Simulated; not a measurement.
# GdBi (WC-type structure), explained

Computed with an electronic-structure code (plane waves, PAW, 420 eV cutoff): PBE+U (U_eff = 6 eV on Gd 4f), scalar-relativistic, collinear spin, Γ-centred 8×8×4 mesh, 0.05 eV Gaussian smearing. The datasets are the program's generated set soft_2.

This is a trial structure: such lanthanide and actinide compounds mostly take the rock-salt structure.

The relaxed structure (symmetry read at 0.01 Å). Symmetry: P-6m2, No. 187, hexagonal system. Conventional cell: a = 4.423 Å, b = 4.423 Å, c = 4.004 Å, α = 90.00°, β = 90.00°, γ = 120.00°. Gd (site symmetry -6m2) is surrounded by 6 Bi at 3.24 Å. Around Bi (site symmetry -6m2) lie 6 Gd at 3.24 Å. (Shells end 15 % past the nearest neighbour.)

Results at this level of theory:

| Property | Result |
| --- | --- |
| Volume | 33.92 Å³/atom |
| Band gap | zero (metallic) |
| Density of states at the Fermi level | about 0.08 states/(eV·atom) (so small a value isn't resolved on this mesh) |
| Magnetic state | antiferromagnetic |
| Site spin moments | Gd 7.18, -7.18 μB |
| Spin moment of the cell | 0.00 μB |
| Bader charges | Gd 1.40; Bi -1.40 e |
| f electrons (orthogonalised atomic orbitals) | Gd 7.02 |
| Bulk modulus (Birch–Murnaghan) | 48 GPa |
| Pressure derivative B0′ | 4.2 |

Should it be a metal or an insulator?

Formal charges Gd³⁺, Bi³⁻ leave Gd³⁺ with an open 4f⁷ shell. The run still finds no gap: within 0.1 eV of the Fermi level the projected states are 80 % Gd 5d, 17 % Bi 6p. Apart from the f shell, rare-earth antimonides and bismuthides of this kind are mostly semimetals, since the Gd 5d band overlaps the anion's p band.

What moment should the f shell carry?

Hund's first rule gives Gd³⁺ with 7 f electrons 7 unpaired spins, a spin moment of 7 μB; the run has 7.18 μB on Gd (atomic spheres) and 7.02 f electrons on orthogonalised orbitals. The moment is close to the ion's, so in this run the shell is localised and nearly fully polarised.

How ionic is it?

Bader charges against formal ones: Gd +1.40 (+3), Bi −1.40 (−3). The cations give up 47 % of the formal charge; Bader charges stay under formal ones because the anions' density reaches into the cations' basins, the more so the higher the formal charge and the softer the anion.

How stiff is it, in energy terms?

B0·V0 = 47.9 GPa × 33.91 Å³ = 10.13 eV/atom sets the scale: near the minimum ΔE ≈ ½ B0 V0 x², with x = V/V0 − 1, and a pressure of 0.5 GPa squeezes the volume by about 1 %. At the ends of the curve: x = −5.5 % predicts 15.2 meV/atom and the run gives 16.7; x = +10.0 % predicts 51.0 meV/atom and the run gives 43.2. The curve is steeper than the parabola on the compressed side and flatter on the expanded side: the bulk modulus rises with pressure.

No spin–orbit coupling, a notable omission for heavy elements. The run wasn't fully tested for a lower electronic state. Site moments are of spin, integrated over atomic spheres.

Cost: 8 of the runs behind this (inputs of 4 atoms) needed 42 s to 3.9 min of wall time each (median 64 s), on 2 threads of Arm Neoverse V2. Launch command: `dft run input.yaml --threads 2 --pin off --max-ram 2662MiB --backend cpu --events-out ev --progress --plain --runs-dir out`. The hosts were shared, so the times are rough. The program was a development build.
